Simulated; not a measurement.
A crystal relaxed with r2SCAN in a plane-wave code has space group Cm (No. 8) and a = 12.603 Å, b = 4.113 Å, c = 7.195 Å, β = 124.1°.

```json
{"atom": "Y", "site": "2a", "x": "0.0180", "y": "0.0000", "z": "0.6791"}
{"atom": "Y", "site": "2a", "x": "0.2806", "y": "0.0000", "z": "0.6187"}
{"atom": "Xx", "site": "2a", "x": "0.7932", "y": "0.0000", "z": "0.4695"}
{"atom": "Xx", "site": "2a", "x": "0.0492", "y": "0.0000", "z": "0.3940"}
{"atom": "La", "site": "2a", "x": "0.0288", "y": "0.5000", "z": "0.2013"}
{"atom": "La", "site": "2a", "x": "0.7662", "y": "0.0000", "z": "0.0955"}
{"atom": "Xx", "site": "2a", "x": "0.2858", "y": "0.0000", "z": "0.9438"}
{"atom": "Xx", "site": "2a", "x": "0.0282", "y": "0.5000", "z": "0.8482"}
```

r2SCAN gives an indirect gap of 1.65 eV, from L₂ to C₂–Y₂ (0.24 of the way from C₂); the least direct gap is 1.91 eV at C₂–Y₂ (0.21 of the way from C₂). The HSE06 gap is indirect, 2.28 eV (L₂ to C₂–Y₂ (0.24 of the way from C₂)), below the direct gap of 2.47 eV at C₂–Y₂ (0.24 of the way from C₂). With PBE0 the valence top lies at L₂ and the conduction bottom at C₂–Y₂ (0.24 of the way from C₂), 2.98 eV higher; the smallest vertical gap, at C₂–Y₂ (0.24 of the way from C₂), is 3.17 eV. Meshes: r2SCAN 6×6×4, HSE06 4×4×4, PBE0 4×4×4.

Question: Which element is Xx?
A. N
B. As
C. Sb
D. P

Answer: A. Xx is N: LaYN2 as one 8-atom ordering (Cm) on the wurtzite lattice. Y has 5 N at 2.29–2.80 Å; Y has 5 N at 2.30–2.59 Å; N has 3 Y at 2.35–2.37 Å and 2 La at 2.52–2.76 Å; N has 2 Y at 2.29–2.42 Å and 2 La at 2.41 Å; La has 5 N at 2.41–2.76 Å; La has 4 N at 2.40–2.52 Å; N has 2 Y at 2.30–2.80 Å and 3 La at 2.40–2.54 Å; N has 3 Y at 2.36–2.59 Å and 2 La at 2.49–2.54 Å.

Spin-unpolarised throughout. Whether this structure exists isn't addressed.

The runs are scalar-relativistic, without spin-orbit coupling.

Where an edge lies off the special points, it is a point of the mesh or the k point where a search put PBE's edge or least direct gap, reused for the other functionals, whose own edges may lie a little apart.

The meshes of the hybrids are coarse, so their gaps aren't converged to the digits shown.

Wall time of the runs with 8 atoms in the input: PBE band structure, 13 s; r2SCAN single point, 18 s; r2SCAN relaxation, 1.7 min; PBE relaxation, 2.4 min; HSE06 single point, 3.7 min; PBE0 single point, 3.9 min. They ran on 4 threads of Arm Neoverse V2. Launch command: `dft run input.yaml --threads 4 --pin off --max-ram 6451MiB --backend cpu --events-out ev --progress --plain --runs-dir out`. This isn't a like-for-like benchmark. The hosts were shared, and the program was a development build.
